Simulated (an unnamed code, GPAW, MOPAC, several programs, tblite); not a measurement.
What each method gives for CaBr2 (2H monolayer)

CaBr2 as a 2H monolayer, relaxed with r2SCAN in the unnamed code, was computed with several methods. In-plane lattice: a = 4.077 Å, b = 4.077 Å, γ = 120.0°; thickness between the outer nuclei 3.50 Å. Around Ca lie 6 Br at 2.93 Å; around Br lie 3 Ca at 2.93 Å. Note: simulated data, non-magnetic, for a generated structure that need not be the stable one.

```
CELL_PARAMETERS angstrom
4.07719 0.00000 0.00000
-2.03860 3.53095 0.00000
0.00000 0.00000 31.18656
ATOMIC_POSITIONS crystal
Ca 0.33333 0.66667 0.28859
Br 0.66667 0.33333 0.34474
Br 0.66667 0.33333 0.23243
```
Two periodic directions, a and b.

Gaps and times are for a single point on this cell. Times are rough, from shared hosts (Arm Neoverse V1), and each method has its own mesh and cell size. PM6 (MOPAC), PM7 (MOPAC), GFN1-xTB (tblite), GFN2-xTB (tblite) treat a cluster of cells at its zone centre, which samples few k points: where these miss a band edge, the gap comes out too large for that reason alone. Gaps from k meshes are read at a limited set of points (mesh, symmetry points, PBE's band edges), so each method's own least gap may be somewhat smaller. xTB and the PM methods were fitted mostly to molecules, and can miss a solid's gap by electronvolts. Minimal bases can be far off for gaps. GLLB-SC's gap includes the derivative discontinuity. d marks a direct gap, i an indirect one (no mark: not told apart), a dash a value that wasn't computed or didn't pass its checks.

```
                              method              kind  gap (eV)  atoms computed  processor time
                         PM6 (MOPAC)    semi-empirical      8.13              27
                         PM7 (MOPAC)    semi-empirical      7.57              27
                   GFN1-xTB (tblite)     tight binding      3.43              27
                   GFN2-xTB (tblite)     tight binding      6.30              27
light PBE (260 eV and a coarse mesh)  light plane-wave    4.25 d               3           4.3 s
              PBE/single zeta (GPAW)       small basis    4.07 i               3
                                 PBE         semilocal    4.23 d               3            19 s
                              r2SCAN         semilocal    4.68 d               3            52 s
                      GLLB-SC (GPAW)   model potential      7.72               3
```

Against r2SCAN (4.68 eV) and with closed or daggered gaps left aside, the nearest gap at the points sampled is that of light PBE (260 eV and a coarse mesh) (-0.43 eV) and the farthest that of PM6 (MOPAC) (+3.45 eV). r2SCAN is only a yardstick of convenience: semilocal gaps usually lie below measured ones, which GLLB-SC and hybrids aim to mend.

The runs are scalar-relativistic, without spin-orbit coupling.
